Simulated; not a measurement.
Structures of Y$_{3}$B: which is lowest?

Plane-wave DFT with scalar-relativistic PAW potentials, cutoff 420 eV, Γ-centred meshes chosen by cell and gap, Gaussian smearing with energies taken to zero width. Every cell was relaxed (cell and atoms) in a run of its own, within the symmetry of its start. Functional: PBE.

Relaxed structures (starts from databases or built by putting these elements on another compound's sites):
A. Pm-3m, 4 atoms in the computed cell, a = 4.502 Å; sites (symmetry × multiplicity) Y 4/mm.m × 3, B m-3m × 1; start: built
B. Fm-3m, 4 atoms in the computed cell, a = 7.202 Å; sites (symmetry × multiplicity) Y -43m × 8 + m-3m × 4, B m-3m × 4; start: built

Rank them by energy. Could pressure change the order?

```tsv
structure	group	E − E(lowest) (meV/atom)	V (Å³/atom)	gap on mesh (eV)
A	Pm-3m	0.0	22.81	0.00
B	Fm-3m	256	23.34	0.00
```

A is lowest, 256 meV/atom under B. The lowest is also the densest of these, so pressure wouldn't bring one of the others in at first order. Other structures may lie lower than all of these, and vibrations aren't counted.

Timing: of two timed runs behind this (PBE cell relaxation; inputs of 4 atoms), the shorter took 11 s of wall time and the longer 19 s, on one thread of Intel Xeon 6975P-C (Granite Rapids). The hosts were shared with other jobs. The program was a development build.
